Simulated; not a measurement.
Suppose YTe3 takes space group Fm-3m (No. 225), with Y on 4b; Te on 4a and 8c.

These are results of DFT PBE, scalar-relativistic, plane waves, PAW, not measurements. Cutoff 420 eV, Γ-centred mesh, Gaussian smearing, no spin polarisation.

The zero of energy is the elements' standard structures at the same level; no fitted shifts are applied.

Problem. Give the relaxed lattice parameters and positions.

Solution.

Space group Fm-3m (No. 225). a = 7.711 Å, b = 7.711 Å, c = 7.711 Å, α = 90.00°, β = 90.00°, γ = 90.00°
```tsv
atom	site	symmetry	x	y	z
Y	4b	m-3m	0.5000	0.0000	0.0000
Te	4a	m-3m	0.0000	0.0000	0.0000
Te	8c	-43m	0.2500	0.7500	0.7500
```

It has the BiF3 (D0_3) type. Around Y lie 8 Te at 3.34 Å and 6 Te at 3.86 Å; around Te on a site of symmetry m-3m lie 8 Te at 3.34 Å and 6 Y at 3.86 Å; Te on a site of symmetry -43m is surrounded by 4 Te at 3.34 Å, 4 Y at 3.34 Å and 6 Te at 3.86 Å.

Problem. And its energy and gap?

Solution. The energy over the elements is −0.41 eV/atom. The gap on the 10×10×10 mesh of the 4-atom cell is 0 eV (a metal). Whether it is stable depends on the other phases of the system, which aren't compared here.

The last run used Gaussian smearing of 0.10 eV. These runs have no spin–orbit coupling, which can matter for Te. The cell is a metal run without spin; a magnetic state may lie lower. The reference form of Te is held partly by dispersion forces, which this level lacks. Symmetry constrained the relaxation, so the result can be a saddle point.

Wall-clock times with 4 atoms in the input, where recorded: PBE single point, 2 s; PBE cell relaxation (2 runs), 14 to 36 s each. They ran on one thread of Arm Neoverse V2. Launch command: `dft run input.yaml --threads 1 --pin off --max-ram 2048MiB --backend cpu --events-out ev --progress --plain --runs-dir out`. The times give a sense of scale, and aren't a controlled comparison. The hosts were shared, and the program was a development build.
